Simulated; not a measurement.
Computed with an electronic-structure code, DFT PBE, scalar-relativistic, plane waves, PAW. Settings: cutoff 420 eV, Γ-centred meshes spaced at most about 0.3 Å⁻¹ (2π included), Gaussian smearing. No spin polarisation.

Each guess is relaxed in cell and atoms at zero pressure, on a coarse mesh first where it starts far from rest and then on a converged one. The steps can't lower the symmetry of the start, but it can rise. Energies are static (0 K, no zero-point motion).

Two unrelaxed guesses for Sn3Se2S:

A.

```cif
data_structure
_symmetry_space_group_name_H-M 'P-3m1'
_symmetry_Int_Tables_number 164
_cell_length_a 4.2629
_cell_length_b 4.2629
_cell_length_c 10.4420
_cell_angle_alpha 90.000
_cell_angle_beta 90.000
_cell_angle_gamma 120.000
_cell_volume 164.34
loop_
_atom_site_label
_atom_site_type_symbol
_atom_site_symmetry_multiplicity
_atom_site_Wyckoff_symbol
_atom_site_fract_x
_atom_site_fract_y
_atom_site_fract_z
_atom_site_occupancy
Sn1 Sn 1 a 0.00000 0.00000 0.00000 1
Sn2 Sn 2 d 0.33333 0.66667 0.66667 1
Se1 Se 2 d 0.66667 0.33333 0.83333 1
S1 S 1 b 0.00000 0.00000 0.50000 1
```

B.

```cif
data_structure
_symmetry_space_group_name_H-M 'I4/mmm'
_symmetry_Int_Tables_number 139
_cell_length_a 4.2629
_cell_length_b 4.2629
_cell_length_c 18.0861
_cell_angle_alpha 90.000
_cell_angle_beta 90.000
_cell_angle_gamma 90.000
_cell_volume 328.67
loop_
_atom_site_label
_atom_site_type_symbol
_atom_site_symmetry_multiplicity
_atom_site_Wyckoff_symbol
_atom_site_fract_x
_atom_site_fract_y
_atom_site_fract_z
_atom_site_occupancy
Sn1 Sn 4 e 0.50000 0.50000 0.33333 1
Sn2 Sn 2 b 0.50000 0.50000 0.00000 1
Se1 Se 4 e 0.50000 0.50000 0.16667 1
S1 S 2 a 0.00000 0.00000 0.00000 1
```

Problem. Where do they end, and which end is lower?

Solution. A ends lower, by 5 meV/atom. A: P-3m1 at 27.4 Å³/atom → P-3m1 at 26.9 Å³/atom; B: I4/mmm at 27.4 Å³/atom → I4/mmm at 26.9 Å³/atom. Counting S or Se atoms around Sn (for each partner element, those within 1.25 times its shortest distance or 1.15 times the sum of covalent radii, where it is the nearest in units of that sum or under 1.3), the end of A and the end of B both have Sn 6. End of A. Conventional cell: a = 4.238 Å, c = 10.372 Å. Around Sn on a site of symmetry -3m lie 6 Se at 3.02 Å; Se has 6 Sn at 3.02 Å; S has 6 Sn at 2.94 Å; 1 more site not described. End of B. Conventional cell: a = 4.241 Å, c = 17.970 Å. Sn on a site of symmetry 4mm is surrounded by 1 S at 2.92 Å and 5 Se at 3.00–3.07 Å; Se has 6 Sn at 3.00–3.07 Å; around S lie 6 Sn at 2.92–3.00 Å; 1 more site not described.

Ends held by symmetry can be saddle points.
